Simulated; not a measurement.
input.yaml

```yaml
crystal:
  lattice:
    - [2.1071951087, 0.0, 0.0]
    - [-1.0535975543, 1.8248844949, 0.0]
    - [0.0, 0.0, 6.882099225]
  atoms:
    - { symbol: C, position: [0.0, 0.0, 0.0] }
    - { symbol: C, position: [0.0, 0.0, 0.5] }
    - { symbol: C, position: [0.3333333333, 0.6666666667, 0.25] }
    - { symbol: C, position: [0.6666666667, 0.3333333333, 0.75] }
hamiltonian:
  xc: revpbe
  pseudopotentials:
    kind: paw
    paw:
      C: "pseudopotentials/C.paw"
basis:
  ecutwfc: 420
  fft_grid_basis: typed
kpoints:
  mp_grid: { grid: [17, 17, 5], shift: [0, 0, 0] }
magnetization:
  spin_polarized: false
scf:
  occupations: { method: fermi_dirac, width: 0.1 }
relax:
  max_steps: 60
  f_tol: 0.01
  cell: {}
```

Output

```
Engine: dft, aarch64-unknown-linux-gnu
Pseudopotentials: kind: paw
Pseudopotential: C, paw, valence charge 4, recommended cutoff 420 eV (normal) 
Functional definition: revPBE
  parameter kappa = 1.245
  parameter beta = 0.06672455060314922
  exchange = pbe_x(kappa = kappa, mu = beta*pi^2/3)
  correlation = pbe_c(beta = beta)
Crystal: 4 atoms, lattice volume = 26.464 Å³
Basis set: ecut = 420 eV, 527 PW (Γ), exchange–correlation on 30×30×96 points (8 copies of the dense FFT grid, shifted against one another)
Bands: 12, of which v1, the nominal top of the filled ones, is band 8 counted from 1 (7 counted from 0)
Symmetry: 24 space group operations
Space group: P63/mmc (ITA 194), of the structure as read, at distance tolerance 3.0e-5 Å
k-points: 99 of 1445
Non-local potential: C, projectors of the file, l = 0: 2, l = 1: 2, l = 2: 1
PAW form: soft (Blöchl's): semilocal exchange-correlation on the pseudo side does not see the compensation charge
PAW frozen core: C, regenerated for the run's functional, and the local potential with it (the file was generated under x = pbe(κ = 0.804, μ = 0.2195149727645171), c = pbe(β = 0.06672455060314922))
PAW one-centre angular grid: C, 110 points (default); XC on 64 Gauss nodes
Initial density: superposition of atomic densities (neutral atoms: chi_scale 0, normalization atom), corrected by the library's trained network
Initial wavefunctions: pseudopotential atomic-orbital guess
Functional: x = revpbe(κ = 1.245, μ = 0.2195149727645171), c = pbe(β = 0.06672455060314922)
SCF iter   1: F=—  HF=-989.306160 eV  |F-HF|=—  |Δ(HF+E_count)|=         —  Δρ=1.18e-2  dr2=3.72e-2  ethr=1.77e-3  ⟨swp⟩=5.0  Hψ=13771  notcnv=0  defer=1
automatic band count: the SCF goes on with 16 bands, as 12 were too few: the levels above may hold too much charge
SCF iter   2: F=—  HF=-989.303336 eV  |F-HF|=—  |Δ(HF+E_count)|=   2.82e-3  Δρ=7.65e-3  dr2=1.91e-2  ethr=2.32e-4  ⟨swp⟩=1.0  Hψ=2377  notcnv=0
SCF iter   3: F=—  HF=-989.299939 eV  |F-HF|=—  |Δ(HF+E_count)|=   3.40e-3  Δρ=6.53e-4  dr2=3.12e-5  ethr=1.20e-4  ⟨swp⟩=1.5  Hψ=1509  notcnv=0
SCF iter   4: F=—  HF=-989.300031 eV  |F-HF|=—  |Δ(HF+E_count)|=   9.23e-5  Δρ=1.31e-4  dr2=2.19e-6  ethr=1.95e-7  ⟨swp⟩=2.4  Hψ=2230  notcnv=0
iter 5 did not close the SCF: its close was put off for the readings that it lacked (scf_convergence_deferred on its scf_iter line)
SCF iter   5: F=-989.300033 eV  HF=-989.300033 eV  |F-HF|=8.37e-9  |Δ(HF+E_count)|=   1.82e-6  Δρ=6.07e-6  dr2=1.25e-8  ethr=1.37e-8  ⟨swp⟩=2.5  Hψ=2263  notcnv=0
SCF iter   6: F=-989.300033 eV  HF=-989.300033 eV  |F-HF|=2.76e-11  |Δ(HF+E_count)|=  3.64e-11  Δρ=4.60e-7  dr2=1.91e-11  ethr=7.82e-11  ⟨swp⟩=1.9  Hψ=3953  notcnv=0
...
Step failed. What follows is not a result of the run: it is the report of the last solve that finished, which converged after 4 SCF iterations.
Free energy (F): -991.934595 eV
Harris-Foulkes:  -991.934595 eV  (|F-HF|=2.06e-11)
Internal energy: -991.892073 eV  (E = F + TS)
E sigma→0 (E₀):  -991.913334 eV
Entropy (-TS):   -0.042522 eV (-10.630 meV/atom)
Fermi energy:    4.595127 eV
--- Per-component energies (eV) ---
  E_band       = -69.613834
  E_kinetic    = 340.356935
  E_local      = -952.272301  (includes V_loc(G=0)·N_el)
  E_nonlocal   = 106.083470
  E_hartree    = 344.366168
  E_xc         = -188.070423
  E_vxc        = -232.501771  (∫ρ·V_xc dr)
  E_paw        = -396.029225  (= ΣΔE_a)
  E_vpaw       = -20.012469  (= ΣTr[D̂ρ^β])
  E_aug_tail   = 0.000019  (compensation charges beyond the density's cutoff)
  E_ewald      = -246.280046
  E_core_change = -0.046670  (= ΣΔE_core)
  E_smearing   = -0.042522  (= −TS)
  E_closure    = -0.000000  (closes the sum)
  Σ components = -991.934595   (vs F -991.934595, Δ=0.00e0)
--- Forces (eV/Å), atoms counted from 1 ---
  atom   1  C     -0.00000000    -0.00000000     0.00000000
  atom   2  C     -0.00000000    -0.00000000     0.00000000
  atom   3  C      0.00000000     0.00000000     0.00000000
  atom   4  C     -0.00000000    -0.00000000     0.00000000
  max |Σ_I F_I| component: 5.65e-22 eV/Å
--- Stress (GPa, compression-positive) ---
        0.042961       0.000000       0.000000
        0.000000       0.042961       0.000000
        0.000000       0.000000       0.227620
  P = ⅓ Tr σ = 0.1045 GPa (1.045 kbar)
End of that report.
Error: variable-cell relaxation did not converge after 61 `relax_step` rows, as none of its last 8 fresh-basis SCF(s) at a relaxed cell met both thresholds with a finite energy. The last misses `relax.cell.stress_tol`: largest allowed force component 2.75e-21 eV/Å (`relax.f_tol` 1.00e-2 eV/Å), stress off the target on the free part of the cell 2.28e-1 GPa (`relax.cell.stress_tol` 5.00e-2 GPa), F+E_penalty+E_count -991.93459508 eV. The closest is row 61, whose structure comes with this error. Larger ratio of force or stress to its threshold at each such SCF whose figures are numbers: 743.312, 157.713, 65.638, 27.601, 14.768, 9.044, 6.043, 4.553. The dense FFT grid had 15×15×48 points at the cell where the steps before the first such SCF started and, at each such SCF in turn, 12×12×72, 12×12×90, 12×12×96, 12×12×108, 12×12×120, 12×12×120, 12×12×125, 12×12×128, so 7 of them had another grid than the one listed just before. After the last such SCF `relax.max_steps` ran out. If the threshold ratios fall while the rows' cell is stable, continue in a new run from this error's structure with a larger `relax.max_steps`. Ratios that fall only as the cell collapses won't converge, and for ratios that don't fall see `relax.cell`. Where this run's directory can be resumed (`checkpoint.write`), a resume goes on for up to `relax.max_steps` more
  cell:  # Å, volume = 48.6406 Å³
    - [1.7281442389263268, -2.3674709646148502e-11, -7.882762003296104e-32]
    - [-0.8640721194426605, 1.4966168123257608, -5.713726087107786e-32]
    - [-2.1653164167390578e-31, -3.736069636456286e-31, 18.80649568907912]
  atoms:
    - { symbol: C, position: [-8.203096087090795e-34, 4.067253169905659e-34, 4.497649263745346e-34] }
    - { symbol: C, position: [-1.986777429219283e-33, 1.5229036925356155e-33, 0.5] }
    - { symbol: C, position: [0.33333333333333337, 0.6666666666666669, 0.25] }
    - { symbol: C, position: [0.6666666666666669, 0.3333333333333333, 0.7499999999999999] }
```

No converged result was reached.

Cost: the revPBE relaxation behind this (4 atoms in its input) lasted 65 s of wall time on 2 threads of Arm Neoverse V1. The host was shared with other jobs. The program was a development build.
